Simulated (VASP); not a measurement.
# Ta: self-consistent run

Ta, I4/mmm (no. 139), 1 atom in the cell. PBEsol, spin-orbit coupling; PAW potentials Ta_pv (PBE set).

What the run is for: stress.

## Input

INCAR:
```
GGA = PS ; LSORBIT = True
MAGMOM = 0 0 0 ; LORBIT = 11
ISMEAR = 1 ; SIGMA = 0.05
LWAVE = False ; LCHARG = False
ISIF = 2 ; PREC = Accurate
LASPH = True ; LREAL = False
ALGO = Normal ; EDIFF = 1E-8
NELM = 200 ; GGA_COMPAT = False
ENCUT = 550 ; LMAXMIX = 4
```

KPOINTS:
```
Automatic mesh
0
Gamma
  21 21 21
  0 0 0
```

POSCAR:
```
Ta
1.0
    0.0000000000      2.1100000000      2.0889000000
    2.1100000000      0.0000000000      2.0889000000
    2.1100000000      2.1100000000      0.0000000000
Ta
1
Direct
    0.0000000000      0.0000000000      0.0000000000
```

Commands:
```
cat potpaw_PBE.64/Ta_pv/POTCAR > POTCAR
mpirun -np 1 vasp_ncl > vasp.out
```

## Result

- Pressure (GPa): -4.60
- Magnetisation (muB): 0.000, 0.000, 0.000
- Gap on the mesh (eV): 0.000
- Fermi level (eV): 5.395

VASP 6.6.1 took 359 s on 1 core (Intel Xeon Platinum 8259CL @ 2.50GHz (Skylake/Cascade Lake)), a shared host.
